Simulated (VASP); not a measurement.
Write the native input for VASP 6.6.1 that does the following.

| Property | Result |
| --- | --- |
| Task | single point |
| Functional | PBEsol |
| Potentials or basis | VASP PAW PBE potentials, release 64 (Ca_sv) |
| Cutoff | 520 eV |
| k mesh | 2 × 2 × 1 |
| Occupations | fermi-dirac, width 0.05 eV |
| Spin | no spin polarisation |
| Dipole correction | no |
| Further INCAR settings | ALGO = Fast; EDIFF = 1e-07; NBANDS = 77 |

The structure of Ca lies in POSCAR:

```
Ca
1.0
    7.8913120000      0.0000000000      0.0000000000
    3.9456560000      6.8340760000      0.0000000000
    0.0000000000      0.0000000000     18.4432290000
Ca
13
Direct
    0.1666667000      0.1666667000      0.0542204000
    0.6666667000      0.1666667000      0.0542204000
    0.1666667000      0.6666667000      0.0542204000
    0.6666667000      0.6666667000      0.0542204000
   -0.1673731848      0.3335094255      0.2197001588
    0.3366584489      0.3285003312      0.2228179138
   -0.1715847592      0.8361310331      0.2220767761
    0.3362784215      0.8351399392      0.2231946699
    0.0009187754     -0.0026266437      0.3867783016
    0.5017918836     -0.0003724651      0.4080576473
    0.0004707457      0.5011553385      0.3857899215
    0.4946666221      0.5026154335      0.3890192614
    0.1480296351      0.6710509752      0.5463649891
```

The cell was built by a generator and needn't be a form met in nature.

These files were run (other wordings do the same):

INCAR

```
  ALGO = Fast
  EDIFF = 1E-7
  ENCUT = 520
  GGA = PS
  ISIF = 2
  ISMEAR = -1
  LASPH = True
  LCHARG = False
  LREAL = False
  LWAVE = False
  NBANDS = 77
  NELM = 100
  PREC = Accurate
  SIGMA = 0.05
```

KPOINTS

```
k-points
0
Gamma
  2 2 1
```

Potentials or basis: VASP PAW PBE potentials, release 64 (Ca_sv).

Command:

```bash
$ cat potpaw_PBE.64/Ca_sv/POTCAR > POTCAR
$ mpirun -np 1 vasp_std > vasp.out
```

Results of the run:

```yaml
Largest_force: 0.037 eV/Å
Band_gap_on_the_k_mesh: none (metal or under the smearing width)
```

Caveat: the k mesh is coarse (spacing up to 0.46 Å⁻¹), so the values aren't converged; the PAW data sets were made with another functional, which shifts forces and pressure a little.

Run time: 54 min on 1 thread of Intel(R) Xeon(R) Platinum 8559C (Emerald Rapids), with other jobs on the host, peak memory 1 GiB.
